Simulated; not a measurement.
Level of theory: DFT PBE, scalar-relativistic, plane waves, PAW. All cells share a 420 eV cutoff and Γ-centred k meshes spaced at most about 0.3 Å⁻¹ (2π included). No spin polarisation.

These are static total energies at zero pressure.

Compare these two cells of ScGa2N3, each relaxed at this level.

A.

```
Sc Ga N
1.0
     3.09835    0.00000    0.00000
    -1.54917    2.68325    0.00000
     0.00000    0.00000    7.45315
Sc Ga N
1 2 3
Direct
  0.00000 0.00000 0.00000
  0.33333 0.66667 0.66502
  0.66667 0.33333 0.33498
  0.66667 0.33333 0.82586
  0.00000 0.00000 0.50000
  0.33333 0.66667 0.17414
```

B.

```
Sc Ga N
1.0
    -1.65011    1.65011    6.99614
     1.65011   -1.65011    6.99614
     1.65011    1.65011   -6.99614
Sc Ga N
1 2 3
Direct
  0.50000 0.50000 0.00000
  0.82940 0.82940 0.00000
  0.17060 0.17060 0.00000
  0.40928 0.90928 0.50000
  0.09072 0.59072 0.50000
  0.75000 0.25000 0.50000
```

Question: Which is lower in energy, and by how much?

Answer: B is lower, by 178 meV/atom. A has Sc and Ga ordered on rock salt sites, space group P-3m1 (No. 164), 10.3 Å³/atom and a gap of 1.36 eV on its mesh; B has Sc and Ga ordered on zinc blende sites, space group I-4m2 (No. 119), 12.7 Å³/atom and a gap of 1.76 eV. Counting N atoms around Ga and Sc (those within 1.25 times the shortest such distance or 1.15 times the sum of covalent radii), A has Sc 6, Ga 6 and B has Sc 4, Ga 4. The lower one is the more open, so pressure narrows the difference. In A, Sc has 6 N at 2.21 Å, 6 Ga at 3.07 Å and 6 Sc at 3.10 Å; Ga has 6 N at 2.15–2.17 Å, 9 Ga at 3.04–3.10 Å and 3 Sc at 3.07 Å; N on a site of symmetry 3m is surrounded by 3 Ga at 2.15 Å and 3 Sc at 2.21 Å; 1 more site not described. In B, around Sc lie 4 N at 2.08 Å; Ga has 4 N at 1.99 Å; around N on a site of symmetry 2mm lie 2 Ga at 1.99 Å and 2 Sc at 2.08 Å; 1 more site not described. Both come from invented guesses. Shaken at random and relaxed again, A came back. Shaken at random and relaxed again, B came back.

Kohn–Sham gaps at this level usually fall short of measured ones.
